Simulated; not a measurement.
# Property card for HfTi₃N₄

Level of theory: DFT PBE, scalar-relativistic, plane waves, PAW.

Settings: cutoff 420 eV, Γ-centred mesh 12×12×6 on the computed 8-atom cell, Gaussian smearing of 0.10 eV; no spin polarisation.

The structure is relaxed at this level of theory with its symmetry kept, and needn't be the ground state of this composition.

```
Hf Ti N
1.0
     3.07378    0.00000    0.00000
     0.00000    3.07378    0.00000
     0.00000    0.00000    8.67570
Hf Ti N
1 3 4
Direct
  0.00000 0.00000 0.00000
  0.50000 0.50000 0.26374
  0.00000 0.00000 0.50000
  0.50000 0.50000 0.73626
  0.00000 0.00000 0.25579
  0.50000 0.50000 0.50000
  0.00000 0.00000 0.74421
  0.50000 0.50000 0.00000
```

* Space group: P4/mmm (No. 123)
* Volume per atom: 69.1 bohr³
* Formation energy from the elements' standard states (uncorrected): -1.676 eV/atom
* Kohn–Sham band gap: none (metal)
* Density of states at the Fermi level: 3.8 states/eV per cell
* Orbital (Löwdin) character within 0.5 eV of the Fermi level: Ti 3d 74 %, N 2p 14 %, Hf 5d 10 %
* Bader charge by site (e): Hf (1 in the cell) 2.08, Ti (2 in the cell) 1.71, Ti (1 in the cell) 1.71, N (2 in the cell) -1.79, N (1 in the cell) -1.76, N (1 in the cell) -1.86

Spin-orbit coupling is left out, which matters for the bands of heavy elements.

A magnetic start lost its moments in a first run, so spin was left out; other magnetic orders weren't tried.

The cell was found from a structure generator's guess, not taken from experiment. Löwdin shares on free-atom orbitals overweight diffuse shells.

Wall time of the runs with 8 atoms in the input, where recorded: PBE single point (2 runs), 36 s to 3.1 min each; PBE cell relaxation, 2.1 min. They ran on one thread of Arm Neoverse V1. Launch command: `dft run input.yaml --threads 1 --pin off --max-ram 2560MiB --backend cpu --events-out ev --progress --plain --runs-dir out`. This isn't a like-for-like benchmark. The hosts were shared, so the times are rough. The program was a development build.
